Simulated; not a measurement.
A decomposition energy, worked out: Ti5WC6

These are results of an electronic-structure code, DFT PBE, scalar-relativistic, plane waves, PAW, not measurements. Settings: cutoff 420 eV, Γ-centred meshes spaced at most about 0.3 Å⁻¹, and about 0.25 Å⁻¹ or finer for metals (2π included), Gaussian smearing. No spin polarisation.

Energies over the elements count from the elements' standard structures at the same level, with no fitted energy shifts.

All energies are static (0 K, no zero-point motion). The k mesh leaves some 4 meV/atom of noise in the energy of each metallic cell. Spin–orbit coupling, which can matter for W, is left out. The reference form of C is held partly by dispersion forces, which this level lacks.

A trial structure of Ti5WC6 (reached from: Ti and W ordered on rock salt sites; relaxed: space group P4/mmm (No. 123), a = 3.069 Å, c = 12.988 Å) has a formation energy of -0.700 eV/atom. At its composition the lowest mixture among the elements and 8 reference phases computed alike (others may be missing) consists of these:

```tsv
phase	source	ΔE_f (eV/atom)
TiC (Fm-3m)	textbook type	-0.831
WC (P-6m2)	Materials Project	-0.145
```

**Question.** Write the balanced decomposition and find its energy per atom, per formula unit and per mole of formula units.

**Answer.** Balancing Ti, W and C gives Ti5WC6 → 5 TiC + WC. The left side holds 12 atoms, and the products take 10/12 (TiC) and 2/12 (WC) of them. The mixture therefore lies at 10/12 × (-0.831) + 2/12 × (-0.145) = -0.717 eV/atom. The reaction energy is -0.717 − (-0.700) = -0.017 eV/atom. Times 12 atoms that is -0.204 eV per Ti5WC6, and times 96.485 it is -20 kJ per mole of Ti5WC6. Decomposition is downhill, so the trial structure is unstable against this mixture. A margin this small is within the errors of the functional.
